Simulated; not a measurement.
# CdO: the cell at several levels of theory

The task here is to estimate one member of a computed series from the others.

Code: an electronic-structure code. PAW datasets, plane waves, zero pressure. The calculation is spin-unpolarised, and the structure need not be a phase that has been made.

## The structure to begin with

This is the cell as the run starts from it, not yet at rest; its lengths are not the crystal's.

The symmetry is F-43m (No. 216, cubic); conventional cell a = 4.486 Å, 11.28 Å³ an atom. Around Cd lie 4 O at 1.94 Å; around O lie 4 Cd at 1.94 Å.

The structure in full:

```cif
data_structure
_symmetry_space_group_name_H-M 'F-43m'
_symmetry_Int_Tables_number 216
_cell_length_a 4.4860
_cell_length_b 4.4860
_cell_length_c 4.4860
_cell_angle_alpha 90.000
_cell_angle_beta 90.000
_cell_angle_gamma 90.000
_cell_volume 90.28
loop_
_atom_site_label
_atom_site_type_symbol
_atom_site_symmetry_multiplicity
_atom_site_Wyckoff_symbol
_atom_site_fract_x
_atom_site_fract_y
_atom_site_fract_z
_atom_site_occupancy
Cd1 Cd 4 a 0.00000 0.00000 0.00000 1
O1 O 4 d 0.25000 0.25000 0.75000 1
```

Set-up of the first run:

File input.yaml:

```yaml
crystal:
  lattice:
    - [0.0, 2.2430057958, 2.2430057958]
    - [2.2430057958, 0.0, 2.2430057958]
    - [2.2430057958, 2.2430057958, 0.0]
  atoms:
    - { symbol: Cd, position: [0.0, 0.0, 0.0] }
    - { symbol: O, position: [0.25, 0.25, 0.25] }
kpoints:
  mp_grid: { grid: [8, 8, 8] }
hamiltonian:
  xc: pbe
scf:
  occupations: { method: fermi_dirac, width: 0.02 }
relax:
  f_tol: 0.005
  cell: {}
```

Run with:

```
> dft run input.yaml --threads 2 --pin off --max-ram 2211MiB --backend cpu --events-out ev --progress --plain --runs-dir out
```

Steps of the session up to this table: PBE: cell and atoms; Relaxing with r2SCAN; Relaxation with PBEsol; Relaxation with LDA; Relaxing with HSE06.

One table of the session follows, with a row left open; its other results are not shown here.

| level | a (Å) | volume (Å³/atom) |
| --- | --- | --- |
| PBE | 5.134 | 16.914 |
| r2SCAN | 5.071 | 16.304 |
| PBEsol | 5.052 | 16.117 |
| LDA | 4.988 | 15.516 |
| HSE06 | ? | ? |

Estimate the missing values for HSE06.

As computed: a (Å): 5.075; volume (Å³/atom): 16.334. In the column «a (Å)» it lies between r2SCAN (5.071) and PBE (5.134).

The first relaxation changed the volume by +49.9 % from the start. The volume runs from LDA (least) to PBE (most), a spread of 9.0 %, or 2.9 % in length if all axes shared it alike. The meshes differ: PBE 8×8×8, r2SCAN 8×8×8, PBEsol 8×8×8, LDA 8×8×8, HSE06 6×6×6.

Wall times with 2 atoms in the input: PBEsol relaxation, 3.4 s; LDA relaxation, 4.5 s; r2SCAN relaxation, 5.3 s; PBE relaxation, 5.5 s; HSE06 relaxation, 42 s. They ran on 2 threads of AMD EPYC 7R43 (Zen 3). Each time covers all that its run computed. The hosts were shared, so the times are rough. The program was a development build.
